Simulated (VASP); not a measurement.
# Sn2Se3 (R-3) in VASP: single point with PBE

Aim: the single point of Sn2Se3 with PBE.

All numbers are computed with VASP 6.6.1; they aren't measurements. Logs are shortened: lines on timing, memory, paths and dates and some standing lists are left out, and cuts for length are marked.

**1. The structure**

It takes space group R-3 (No. 148, trigonal). The conventional cell has a = 6.863 Å, b = 6.863 Å, c = 19.302 Å, α = 90.00°, β = 90.00°, γ = 120.00°. Sn (site symmetry -3) is surrounded by 6 Se at 2.80 Å. Sn (site symmetry -3) is surrounded by 6 Se at 2.80 Å. Sn (site symmetry 3) has 6 Se at 2.80 Å as nearest neighbours. Se (site symmetry 1) has 4 Sn at 2.80 Å as nearest neighbours.

The cell was built by a generator and needn't be a form met in nature.

**2. Single point, PBE**

INCAR

```
PREC = Accurate
ENCUT = 520
EDIFF = 1E-6
ISMEAR = -1
SIGMA = 0.1
LREAL = False
LASPH = True
NELM = 80
ALGO = Fast
ISIF = 2
LWAVE = False
LCHARG = False
GGA = PE
NBANDS = 57
```

KPOINTS

```
Automatic mesh
0
Gamma
  6 6 6
```

POSCAR

```
Sn2Se3
1.0
    3.4314590000      5.9434580000      0.0000000000
   -3.4314590000      5.9434580000      0.0000000000
   -3.4314590000      1.9811490000      6.4340570000
Sn Se
4 6
Direct
    0.5000000000      0.0000000000      0.5000000000
    0.0000000000      0.0000000000      0.0000000000
    0.3333000000      0.3334000000      0.9999000000
    0.6667000000      0.6666000000      0.0001000000
    0.5833000000      0.1667000000      0.7500000000
    0.2500000000      0.8333000000      0.7500000000
    0.9167000000      0.5000000000      0.7500000000
    0.4167000000      0.8333000000      0.2500000000
    0.7500000000      0.1667000000      0.2500000000
    0.0833000000      0.5000000000      0.2500000000
```

Potentials or basis: VASP PAW PBE potentials, release 64 (Sn_d, Se).

Run with:

```
$ cat potpaw_PBE.64/Sn_d/POTCAR potpaw_PBE.64/Se/POTCAR > POTCAR
$ mpirun -np 1 vasp_std > vasp.out
```

OUTCAR:

```text
PREC = Accurate
   ENCUT = 520
   EDIFF = 1E-6
   ISMEAR = -1
   LREAL = False
   LASPH = True
   NELM = 80
   ISIF = 2
   GGA = PE

 ion  position               nearest neighbor table
   1  0.500  0.000  0.500-   5 2.80   8 2.80   6 2.80   9 2.80  10 2.80   7 2.80   3 3.22   4 3.22

   2  0.000  0.000  0.000-   5 2.80   8 2.80   7 2.80  10 2.80   9 2.80   6 2.80
   3  0.333  0.333  1.000-   7 2.80   6 2.80   5 2.80   9 2.80   8 2.80  10 2.80   1 3.22
   4  0.667  0.667  0.000-  10 2.80   9 2.80   8 2.80   6 2.80   5 2.80   7 2.80   1 3.22
   5  0.583  0.167  0.750-   3 2.80   2 2.80   1 2.80   4 2.80
   6  0.250  0.833  0.750-   3 2.80   1 2.80   2 2.80   4 2.80
   7  0.917  0.500  0.750-   3 2.80   2 2.80   1 2.80   4 2.80
   8  0.417  0.833  0.250-   4 2.80   2 2.80   1 2.80   3 2.80
   9  0.750  0.167  0.250-   4 2.80   1 2.80   2 2.80   3 2.80
  10  0.083  0.500  0.250-   4 2.80   2 2.80   1 2.80   3 2.80

  LATTYP: Found a trigonal (rhomboedric) cell.
 ALAT       =     7.5562524910
 COS(alpha) =     0.5875467773

  Lattice vectors:

 A1 = (   3.4314590000,   1.9811490000,   6.4340570000)
 A2 = (  -3.4314590000,   1.9811490000,   6.4340570000)
 A3 = (  -0.0000000000,  -3.9623090000,   6.4340570000)

Analysis of symmetry for initial positions (statically):
=====================================================================
 Subroutine PRICEL returns:
 Original cell was already a primitive cell.

 Routine SETGRP: Setting up the symmetry group for a
 trigonal (rhombohedral) supercell.

 Subroutine GETGRP returns: Found  6 space group operations
 (whereof  6 operations were pure point group operations)
 out of a pool of 12 trial point group operations.

The static configuration has the point symmetry S_6 .

Analysis of symmetry for dynamics (positions and initial velocities):
=====================================================================
 Subroutine PRICEL returns:
 Original cell was already a primitive cell.

 Routine SETGRP: Setting up the symmetry group for a
 trigonal (rhombohedral) supercell.

 Subroutine GETGRP returns: Found  6 space group operations
 (whereof  6 operations were pure point group operations)
 out of a pool of 12 trial point group operations.

The dynamic configuration has the point symmetry S_6 .

 Subroutine INISYM returns: Found  6 space group operations
 (whereof  6 operations are pure point group operations),
 and found     1 'primitive' translations

----------------------------------------------------------------------------------------

                                     Primitive cell

  volume of cell :     262.4417

  direct lattice vectors                    reciprocal lattice vectors
     3.431459000  5.943458000  0.000000000     0.145710615  0.084126110  0.051807692
    -3.431459000  5.943458000  0.000000000    -0.145710615  0.084126110 -0.103615240
    -3.431459000  1.981149000  6.434057000     0.000000000  0.000000000  0.155422931

  length of vectors
     6.862915114  6.862915114  7.556252491     0.176047785  0.197597833  0.155422931

  position of ions in fractional coordinates (direct lattice)
     0.500000000  1.000000000  0.500000000
     0.000000000  0.000000000  0.000000000
     0.333300000  0.333400000  0.999900000
     0.666700000  0.666600000  0.000100000
     0.583300000  0.166700000  0.750000000
     0.250000000  0.833300000  0.750000000
     0.916700000  0.500000000  0.750000000
     0.416700000  0.833300000  0.250000000
     0.750000000  0.166700000  0.250000000
     0.083300000  0.500000000  0.250000000

  ion indices of the primitive-cell ions
   primitive index   ion index
                 1           1
                 2           2
                 3           3
                 4           4
                 5           5
                 6           6
                 7           7
                 8           8
                 9           9
                10          10

----------------------------------------------------------------------------------------

 KPOINTS: Automatic mesh

Automatic generation of k-mesh.
 Grid dimensions read from file:
 generate k-points for:    6    6    6

 Generating k-lattice:

  Cartesian coordinates                     Fractional coordinates (reciprocal lattice)
     0.024285102  0.014021018  0.008634615     0.166666667 -0.000000000 -0.000000000
    -0.024285102  0.014021018 -0.017269207    -0.000000000  0.166666667  0.000000000
     0.000000000  0.000000000  0.025903822     0.000000000  0.000000000  0.166666667

  Length of vectors
     0.029341297  0.032932972  0.025903822

  Shift w.r.t. Gamma in fractional coordinates (k-lattice)
     0.000000000  0.000000000  0.000000000

 Subroutine IBZKPT returns following result:
 ===========================================

 Found     40 irreducible k-points:

 Following reciprocal coordinates:
            Coordinates               Weight
  0.000000  0.000000  0.000000      1.000000
  0.166667 -0.000000 -0.000000      6.000000
  0.333333 -0.000000  0.000000      6.000000
  0.500000  0.000000 -0.000000      3.000000
 -0.000000  0.166667  0.000000      6.000000
  0.333333  0.166667  0.000000      6.000000
[... 16 lines left out ...]
  0.500000  0.333333  0.166667      6.000000
  0.500000  0.166667 -0.166667      6.000000
 [... further k-points ...]
   k-points           NKPTS =     40   k-points in BZ     NKDIM =     40   number of bands    NBANDS=     57
   number of dos      NEDOS =    301   number of ions     NIONS =     10
   total plane-waves  NPLWV = 163296
   dimension x,y,z NGX =    54 NGY =   54 NGZ =   56
   dimension x,y,z NGXF=   108 NGYF=  108 NGZF=  112
   ions per type =               4   6
   NGX,Y,Z   is equivalent  to a cutoff of  13.08, 13.08, 12.32 a.u.
   NGXF,Y,Z  is equivalent  to a cutoff of  26.16, 26.16, 24.64 a.u.
 SYSTEM =  unknown system
   PREC   = accura    normal or accurate (medium, high low for compatibility)
   ISTART =      0    job   : 0-new  1-cont  2-samecut
   ICHARG =      2    charge: 1-file 2-atom 10-const
   ISPIN  =      1    spin polarized calculation?
   LNONCOLLINEAR =      F non collinear calculations
   LSORBIT =      F    spin-orbit coupling
   LASPH  =      T    aspherical Exc in radial PAW
   ENCUT  =  520.0 eV  38.22 Ry    6.18 a.u.  12.76 12.76 14.05*2*pi/ulx,y,z
   NELM   =     80;   NELMIN=  2; NELMDL= -5     # of ELM steps
   EDIFF  = 0.1E-05   stopping-criterion for ELM
   LREAL  =      F    real-space projection
   EDIFFG = 0.1E-04   stopping-criterion for IOM
   NSW    =      0    number of steps for IOM
   IBRION =     -1    ionic relax: 0-MD 1-quasi-New 2-CG
   NFREE  =      0    steps in history (QN), initial steepest desc. (CG)
   ISIF   =      2    stress and relaxation
   ISYM   =      2    0-nonsym 1-usesym 2-fastsym
   POTIM  = 0.5000    time-step for ionic-motion
   TEBEG  =    0.0;   TEEND  =   0.0 temperature during run
   PSTRESS=    0.0 pullay stress
   NELECT =      92.0000    total number of electrons
   NUPDOWN=      -1.0000    fix difference up-down
   EMIN   =  10.00;   EMAX   =-10.00  energy-range for DOS
   EFERMI =   0.00;   METHOD = LEGACY
   ISMEAR =    -1;   SIGMA  =   0.10  broadening in eV -4-tet -1-fermi 0-gaus
   EFERMI_NEDOS =   21; number of points for ismear=-14 and -15
   IALGO  =     68    algorithm
   IMIX   =      4    mixing-type and parameters
     AMIX     =   0.40;   BMIX     =  1.00
     AMIX_MAG =   1.60;   BMIX_MAG =  1.00
  volume/ion in A,a.u.               =      26.24       177.10
  Fermi-wavevector in a.u.,A,eV,Ry     =   1.154321  2.181350 18.129167  1.332456
  Thomas-Fermi vector in A             =   2.290958
   LORBIT       =      0    0 simple, 1 ext, 2 COOP (PROOUT), +10 PAW based schemes
   GGA     = PE    functional components
   LHFCALC =     F    Hartree Fock is set to
   AEXX    =    0.0000 exact exchange contribution
   IVDW    =     0    specifies the selected vdW correction
   LEPSILON=     F    determine dielectric tensor
   LRPA    =     F    only Hartree local field effects (RPA)
 non-spin polarized calculation
 RMM-DIIS sequential band-by-band and
  energy-cutoff  :      520.00
  volume of cell :      262.44
 maximum number of plane-waves:      7092
 NGX is ok and might be reduce to    54
   NGX = 25   NGY = 25   NGZ = 29

 number of electron      91.9999988 magnetization

 Free energy of the ion-electron system (eV)
  ---------------------------------------------------
  ext. energy  EPLUGINS =         0.00000000
  ---------------------------------------------------
  free energy    TOTEN  =       -39.20107367 eV

  energy without entropy =      -39.07017141  energy(sigma->0) =      -39.13562254

 E-fermi :   5.2649     XC(G=0):  -9.4885

 val. band max:        5.2470813378   @ k =  -0.1667  -0.3333   0.3333
 cond. band min:       5.2710321573   @ k =  -0.1667  -0.3333   0.1667
 fundamental gap:      0.0239508195
 Fermi energy:         5.2649183820

 k-point     1 :       0.0000    0.0000    0.0000
  band No.  band energies     occupation
      1     -16.6394      2.00000
      2     -16.6093      2.00000
      3     -16.6093      2.00000
      4     -16.6077      2.00000
      5     -16.6077      2.00000
      6     -16.5767      2.00000
[... 49 lines left out ...]
     56       9.9304      0.00000
     57       9.9422      0.00000

 k-point     2 :       0.1667   -0.0000   -0.0000
  band No.  band energies     occupation
      1     -16.6388      2.00000
      2     -16.6167      2.00000
      3     -16.6128      2.00000
      4     -16.6047      2.00000
      5     -16.6008      2.00000
      6     -16.5783      2.00000
[... 49 lines left out ...]
     56       9.5692      0.00000
     57       9.8322      0.00000

 k-point     3 :       0.3333   -0.0000    0.0000
  band No.  band energies     occupation
      1     -16.6375      2.00000
      2     -16.6221      2.00000
      3     -16.6165      2.00000
      4     -16.6021      2.00000
      5     -16.5963      2.00000
      6     -16.5813      2.00000
[... 1194 lines left out ...]
      1     -16.6365      2.00000
      2     -16.6263      2.00000
      3     -16.6150      2.00000
      4     -16.6051      2.00000
      5     -16.5920      2.00000
      6     -16.5836      2.00000
[... 49 lines left out ...]
     56       9.4304      0.00000
     57      10.3132      0.00000

 k-point    24 :       0.5000    0.1667   -0.1667
  band No.  band energies     occupation
      1     -16.6365      2.00000
      2     -16.6269      2.00000
      3     -16.6148      2.00000
      4     -16.6043      2.00000
      5     -16.5926      2.00000
      6     -16.5836      2.00000
[... 49 lines left out ...]
     56       9.3403      0.00000
     57       9.4946      0.00000

 [... further k-points ...]

------------------------ aborting loop because EDIFF is reached ----------------------------------------

  FORCE on cell =-STRESS in cart. coord.  units (eV):
  Direction    XX          YY          ZZ          XY          YZ          ZX
  --------------------------------------------------------------------------------------
  -------------------------------------------------------------------------------------
  Total        5.9802236      5.9802169     13.9330119     -0.0000003     -0.0000079      0.0000000
  in kB       36.5085925     36.5085516     85.0594714     -0.0000016     -0.0000485      0.0000000
  external PRESSURE =      52.6922052 kB  Pullay stress =       0.0000000 kB

 VOLUME and BASIS-vectors are now :
 -----------------------------------------------------------------------------
  energy-cutoff  :      520.00
  volume of cell :      262.44
      direct lattice vectors                 reciprocal lattice vectors
     3.431459000  5.943458000  0.000000000     0.145710615  0.084126110  0.051807692
    -3.431459000  5.943458000  0.000000000    -0.145710615  0.084126110 -0.103615240
    -3.431459000  1.981149000  6.434057000     0.000000000  0.000000000  0.155422931

 POSITION                                       TOTAL-FORCE (eV/Angst)
 -----------------------------------------------------------------------------------
      0.00000      3.96230      3.21703        -0.000000      0.000000      0.000000
      0.00000      0.00000      0.00000        -0.000000      0.000000      0.000000
     -3.43146      5.94345      6.43341         0.000000      0.000000     -0.692608
     -0.00000      7.92461      0.00064        -0.000000     -0.000000      0.692608
     -1.14405      5.94346      4.82554        -0.169953      0.062708     -0.286092
     -4.57516      7.92441      4.82554         0.030670     -0.178537     -0.286092
     -1.14371      9.90596      4.82554         0.139283      0.115830     -0.286092
     -2.28741      7.92461      1.60851         0.169953     -0.062708      0.286092
      1.14371      5.94366      1.60851        -0.030670      0.178537      0.286092
     -2.28775      3.96211      1.60851        -0.139283     -0.115830      0.286092
 -----------------------------------------------------------------------------------
    total drift:                               -0.000000      0.000000      0.000000

  FREE ENERGIE OF THE ION-ELECTRON SYSTEM (eV)
  ---------------------------------------------------
  free  energy   TOTEN  =       -39.2010736727 eV

  energy  without entropy=      -39.0701714106  energy(sigma->0) =      -39.13562254
```

It took 11 min on 1 thread of Intel Xeon 6975P-C (Granite Rapids), shared host; peak memory 0.68 GiB.

What came out:

```yaml
Free_energy: -39.2011 eV
Pressure: 5.3 GPa
Largest_force: 0.693 eV/Å
Band_gap_on_the_k_mesh: none (metal or under the smearing width)
```

Forces in eV/Å, atoms in the order of the input:
```
Sn   0.000  0.000  0.000
Sn   0.000  0.000  0.000
Sn   0.000  0.000 -0.693
Sn   0.000  0.000  0.693
Se  -0.170  0.063 -0.286
Se   0.031 -0.179 -0.286
Se   0.139  0.116 -0.286
Se   0.170 -0.063  0.286
Se  -0.031  0.179  0.286
Se  -0.139 -0.116  0.286
```
